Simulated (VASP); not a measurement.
A run of VASP 6.6.1:

File INCAR:

```
  ALGO = Fast
  EDIFF = 1E-7
  EDIFFG = -0.002
  ENCUT = 520
  GGA = PE
  IBRION = 2
  ISIF = 4
  ISMEAR = 0
  IVDW = 12
  LASPH = T
  LCHARG = F
  LREAL = F
  LWAVE = F
  NELM = 80
  NSW = 80
  PREC = Accurate
  SIGMA = 0.02
```

The input KPOINTS:

```
k-points
0
Gamma
  3 3 3
```

File POSCAR:

```
MoN2                                    
1.0
    1.5753111419      0.9095063082      3.8503405915
   -1.5753111419      0.9095063082      3.8503405915
   -0.0000000000     -1.8190126244      3.8503405910
  Mo              N             
     1     2
Direct
     0.0102158428217299    0.0102158428217299    0.0102158428207706
     0.2358763156770693    0.2358763156770693    0.2358763156776875
     0.4139078415012044    0.4139078415012044    0.4139078415015455
```

Potentials or basis: VASP PAW PBE potentials, release 64 (Mo_sv, N).

Launch:

```console
$ cat potpaw_PBE.64/Mo_sv/POTCAR potpaw_PBE.64/N/POTCAR > POTCAR
$ mpirun -np 1 vasp_std > vasp.out
```

Hardware: 1 thread of AMD EPYC 9R45 96-Core Processor (Zen 5), on a shared host.

Estimate the wall time of this run.

Run time: 29 s on 1 thread of AMD EPYC 9R45 96-Core Processor (Zen 5) (shared host), peak memory 0.15 GiB. Counts: scf iterations 72, k points 6, ion steps 10.
